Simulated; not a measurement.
## Pressure against volume: ScBi

```cif
data_structure
_symmetry_space_group_name_H-M 'P 1'
_symmetry_Int_Tables_number 1
_cell_length_a 4.2644
_cell_length_b 4.2644
_cell_length_c 4.2644
_cell_angle_alpha 60.000
_cell_angle_beta 60.000
_cell_angle_gamma 60.000
_cell_volume 54.83
loop_
_atom_site_label
_atom_site_type_symbol
_atom_site_fract_x
_atom_site_fract_y
_atom_site_fract_z
_atom_site_occupancy
Sc1 Sc 0.00000 0.00000 0.00000 1
Bi1 Bi 0.50000 0.50000 0.50000 1
```

The runs use the primitive cell with vectors (0.000, 3.015, 3.015), (3.015, 0.000, 3.015), (3.015, 3.015, 0.000) Å, to which the k mesh refers.

The structure comes from a relaxation in the same program, started in the rocksalt type, and has space group Fm-3m. Whether it is a known phase or the ground state wasn't checked.

No spin–orbit coupling, which matters for the heavy atoms here.

Levels of theory: DFT, PBE, all-electron LAPW, scalar-relativistic; DFT, PBE, PAW with the program's default frozen-core files, scalar-relativistic.

For LAPW: a Γ-centred 10×10×10 k mesh, Fermi–Dirac smearing of 0.05 eV, basis error target 0.25 meV/atom, no spin polarisation. PAW takes a cutoff of 420 eV at this cell. The runs share mesh, smearing and spin set-up. Plane-wave (PAW) pressures include the program's estimate of the Pulay term.

The cell above is scaled evenly, with fractional coordinates and shape held.

(1) Estimate the equilibrium volume and bulk modulus that LAPW (all electrons) gives for this fixed shape.

Results:

(1) V0 = 27.42 Å³/atom, B0 = 58 GPa, B0′ = 4.3, from a third-order Birch–Murnaghan fit to these pressures:
```csv
V/V(cell),V (Å³/atom),"P, LAPW (GPa)","P, PAW (GPa)"
0.9405,25.786,4.07,4.06
0.9800,26.869,1.23,1.22
1.0000,27.417,0.00,-0.01
1.0200,27.966,-1.11,-1.12
1.0600,29.062,-3.01,-3.01
```

Run times: 10 timed runs behind this (inputs of 2 atoms) needed 3.4 to 18 s of wall time each (median 12 s), on one thread (processor not recorded). Launch command: `dft run input.yaml --threads 1 --pin off --max-ram 2048MiB --backend cpu --events-out ev --progress --plain --runs-dir out`. The program was a development build.
